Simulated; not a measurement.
Input and command of a plane-wave DFT calculation:

```yaml
crystal:
  lattice:
    - [5.6508743659, 0.0, 0.0]
    - [0.0, 5.6508743659, 0.0]
    - [0.0, 0.0, 5.6508743659]
  atoms:
    - { symbol: Cs, position: [0.5, 0.0, 0.0] }
    - { symbol: Cs, position: [0.0, 0.5, 0.0] }
    - { symbol: Cs, position: [0.0, 0.0, 0.5] }
    - { symbol: B, position: [0.0, 0.0, 0.0] }
basis:
  ecutwfc: 420
kpoints:
  mp_grid: { grid: [4, 4, 4] }
hamiltonian:
  xc: pbe
scf:
  occupations: { method: gaussian, width: 0.1 }
  lower_state_search: "off"
output:
  forces: true
  stress: true
  eigenvalues: true
```

```bash
dft run input.yaml --threads 1 --pin off --max-ram 2560MiB --backend cpu --events-out ev --progress --plain --runs-dir out
```

Processor: Intel(R) Xeon(R) 6975P-C (Granite Rapids), 1 thread, on a host shared with other jobs.

Task: Estimate time, memory and problem size.

Result: About 1.8 s on 1 thread of Intel(R) Xeon(R) 6975P-C (Granite Rapids) (shared host), peak memory 0.41 GiB. It solves 19 bands at 10 k points (the mesh reduced by the symmetry that the task leaves, which can be less than the crystal's) with about 3575 plane waves, in 10 SCF iterations.
